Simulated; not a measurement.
All-electron LAPW under r²SCAN, scalar-relativistic, energies extrapolated to zero smearing. Slabs are 1×1 cells cut from bulk crystals relaxed on PAW files, with atoms then relaxed, 16 to 20 Å of vacuum, a dipole correction, k spacings of 0.16 to 0.26 Å⁻¹ and smearing of 0.02 to 0.1 eV, without spin–orbit coupling or spin polarisation. The bulk type named needn't be the stable one, and no reconstruction is allowed.

**Question.** Order these slabs by surface energy, lowest first.
A. fcc Cu (110), 6 layers
B. fcc Hg (100), 6 layers
C. diamond C (100), 6 layers
D. hcp Ru (0001), 5 layers
E. hcp Ti (0001), 5 layers
F. fluorite Al2Pt (111), 6 layers
G. hcp Hf (0001), 5 layers

**Answer.** B (0.18 J/m²), F (1.30 J/m²), A (1.88 J/m²), G (1.95 J/m²), E (2.20 J/m²), D (2.87 J/m²), C (8.93 J/m²).

Timing: 21 timed runs behind this (inputs of 2 to 9 atoms) took 6.6 s to 6.4 min of wall time each (median 74 s), on 2 threads of various Arm Neoverse and Intel Xeon processors. The hosts were shared, and the program was a development build.
